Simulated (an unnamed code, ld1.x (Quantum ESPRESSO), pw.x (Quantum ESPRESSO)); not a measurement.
## nitrogen (N): does the RRKJ potential hold in the solid?

nitrogen, norm-conserving RRKJ (Kleinman–Bylander form), made with ld1.x (Quantum ESPRESSO) 7.5 (PBEsol, scalar-relativistic). Core [He], reference 2s2 2p2.5 (charge +0.5). Waves: 2s (bound): rc 0.90 bohr; 2p (bound): rc 1.55 bohr. Local part: all-electron potential smoothed inside 1.45 bohr (lloc = -2). Core correction: none. rho0 = 0.001.

Atomic tests: cutoffs needed: 100 Ry and 140 Ry (the cutoffs (Ry, on a coarse ladder) from which the occupation-weighted sum of valence levels, in a spherical-Bessel basis at the reference potential, stays within 10 and 1 mRy of its value at 400 Ry); ghost test: no extra level below or beside the all-electron valence levels (s, p, d, f tested) (spherical-Bessel basis up to 400 Ry, 20 bohr box); configuration tests: 3 of 7 tests not solved or not reliable.

Crystal test: bcc N in pw.x 7.5, no spin, 18³ k-points, Fermi–Dirac smearing 0.01 Ry, cutoffs 170/680 Ry. The reference is all-electron LAPW (unnamed code) with the same functional, mesh and smearing; V0 and B0 come from Birch–Murnaghan fits to the pressures at five volumes. Errors are pseudo minus all-electron; Δ is the rms difference of the E(V) curves that follow from these fits, minima aligned, over ±6 % about the mean V0. Mesh and smearing are coarse, so the numbers serve the comparison and aren't converged zero-temperature values; the lattice is a test structure that the element need not adopt. Spin polarisation is left out.

```json
{"V (Å³/atom)": "6.552", "P all-electron (GPa)": "11.27", "P pseudo (GPa)": "3.35"}
{"V (Å³/atom)": "6.725", "P all-electron (GPa)": "4.87", "P pseudo (GPa)": "-2.82"}
{"V (Å³/atom)": "6.897", "P all-electron (GPa)": "-0.77", "P pseudo (GPa)": "-8.24"}
{"V (Å³/atom)": "7.069", "P all-electron (GPa)": "-5.74", "P pseudo (GPa)": "-13.02"}
{"V (Å³/atom)": "7.242", "P all-electron (GPa)": "-10.12", "P pseudo (GPa)": "-17.23"}
```

All-electron: a0 = 2.395 Å (V0 = 6.87 Å³/atom), B0 = 214.6 GPa.

Pseudopotential: mean pressure error (GPa): -7.50; a0 (Å): 2.368; a0 error (%): -1.12; B0 error (%): +10.1; Δ (meV/atom): 11.2. This is a poor potential for the solid. Atomic configuration tests: 3 of 7 tests not solved or not reliable.

Task: At the middle volume, how do free energy and pressure move when the wave cutoff is lowered (ecutrho kept at four times it)?

Result:

```tsv
cutoff (Ry)	shift of F (meV/atom)	shift of P (GPa)
76	+415.3	-6.08
102	+183.4	-8.14
136	+32.0	-3.45
```

The run at the middle volume (195 k-points, 29 iterations) took about 100 s on one core of a shared host (Neoverse-V2, 96 threads, 742 GiB, load 59).
